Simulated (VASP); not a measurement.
Runs of VASP 6.6.1 on Li5Os. All rows change the cell; the cell of one of them follows. Symmetry: P6/mmm, No. 191, hexagonal system. The conventional cell has a = 4.730 Å, b = 4.730 Å, c = 4.253 Å, α = 90.00°, β = 90.00°, γ = 120.00°. Li (site symmetry mmm) has 8 Li at 2.36 to 2.53 Å as nearest neighbours. Around Li (site symmetry -6m2) lie 9 Li at 2.53 to 2.73 Å and 3 Os at 2.73 Å. Around Os (site symmetry 6/mmm) lie 6 Li at 2.73 Å. The cell was built by a generator and needn't be a form met in nature.

| task | cell | k mesh | cutoff (eV) | k mesh for the DOS | occupations for the DOS | gap on the mesh (eV) | pressure (GPa) | relaxed volume (Å³/atom) |
| --- | --- | --- | --- | --- | --- | --- | --- | --- |
| single point | species swapped into the SrCu5 type (P6/mmm, No. 191) | 9 × 9 × 10 | 520 | - | - | none | - | - |
| single point | species swapped into the SrCu5 type (P6/mmm, No. 191) | 6 × 6 × 6 | 520 | - | - | none | - | - |
| relaxation of cell and atoms | relaxed from: species swapped into the SrCu5 type (P6/mmm, No. 191) | 6 × 6 × 6 | 600 | - | - | none | -0.2 | 13.62 |
| relaxation of cell and atoms | relaxed from: species swapped into the SrCu5 type (P6/mmm, No. 191) | 9 × 9 × 10 | 600 | - | - | none | -0.1 | (a) |

Alike in all rows: level PBE; potentials or basis VASP PAW PBE potentials, release 64 (Li_sv, Os); no spin polarisation; smearing gaussian 0.1 eV.

Task: Fill in the values left out.

Result: (a) 13.69.

Caveats: the cutoff is under 1.25 times the usual one of these potentials, so pressure, stress and relaxed cells hold a basis-set (Pulay) error; the volume moved by over 15 % at a fixed basis, so the end points are rough (some runs).

A k mesh can miss the band edges, and the runs leave out spin-orbit coupling on Os.

A gap of «none» marks a metal or a gap under the smearing width.

Wall-clock times with 6 atoms in the input: PBE single point (2 runs), 32 to 63 s each; PBE cell relaxation (2 runs), 2.1 to 3.6 min each. They ran on one MPI rank of AMD EPYC 9R45 (Zen 5). Launch command: `mpirun -np 1 vasp_std > vasp.out`. The times give a sense of scale, and aren't a controlled comparison. The hosts were shared, so the times are rough.
